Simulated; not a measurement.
AlGaP2, ordered on the zincblende lattice (P-4m2) with 4 atoms a cell, relaxed with r2SCAN, was run in a PAW code under altered settings. All numbers are computed, without spin polarisation but where a row says otherwise.

```yaml
crystal:
  lattice:
    - [3.86789, 0.00000, 0.00000]
    - [0.00000, 3.86789, 0.00000]
    - [0.00000, 0.00000, 5.45868]
  atoms:
    - { symbol: Al, position: [0.00000, 0.00000, 0.00000] }
    - { symbol: P, position: [0.00000, 0.50000, 0.24981] }
    - { symbol: Ga, position: [0.50000, 0.50000, 0.50000] }
    - { symbol: P, position: [0.50000, 0.00000, 0.75019] }
```

The base run's other keys:
```yaml
kpoints:
  mp_grid: { grid: [4, 4, 2] }
hamiltonian:
  xc: hse06
scf:
  occupations: { method: fixed }
  n_extra_bands: 5
```

It takes 14 iterations with 1611 plane waves at 420 eV and 12 k points, and leaves a mean stress of +0.37 GPa. The gap over this mesh is 2.296 eV. It ran on 4 threads of Arm Neoverse N1, on a shared host.

Outcomes, with energy and stress as changes against the base:
```
                                  setting    outcome  ΔF (meV/atom)  Δ mean stress (GPa)  gap on the mesh (eV)  iterations  wall time
   PBE hybrid, exx coeff 0.15, unscreened  converged              –                 +0.5                 2.427          13       16 s
                hamiltonian.xc: cam_b3lyp  converged              –                 -0.1                 5.051          19       22 s
PBE hybrid, exx coeff -0.2, omega 0.5 1/Å    refused              –                    –                     –           –     0.04 s
                         basis.xc_grid: 1  converged            0.0                  0.0                 2.296          14       17 s
```
A dash marks a value that wasn't obtained or can't be compared. Stress is positive in compression. The base took 17 s. The base's mesh is coarse for a hybrid, so its own values aren't converged.

- PBE hybrid, exx coeff 0.15, unscreened. That is 15 % exact exchange, at all ranges, against HSE06's 25 % screened at 0.208 1/Å. The mean stress moves by +0.5 GPa and the gap on the mesh by +0.132 eV (to 2.427). Totals of different functionals aren't comparable.
- hamiltonian.xc: cam_b3lyp. The mean stress moves by -0.1 GPa and the gap on the mesh by +2.755 eV (to 5.051). It's another functional on the same cell, so totals aren't comparable.
- PBE hybrid, exx coeff -0.2, omega 0.5 1/Å. The input is refused before any iteration. Error: invalid value for `hamiltonian.xc.exx.coeff`: must be finite and in (0, 1]; got -0.2

Within 1 meV an atom, 0.1 GPa and 0.005 eV of the base stay: basis.xc_grid: 1.

The program warns that its thresholds are loose for a hybrid's stress.

The meshes of the hybrids are coarse, so their gaps aren't converged to the digits shown.
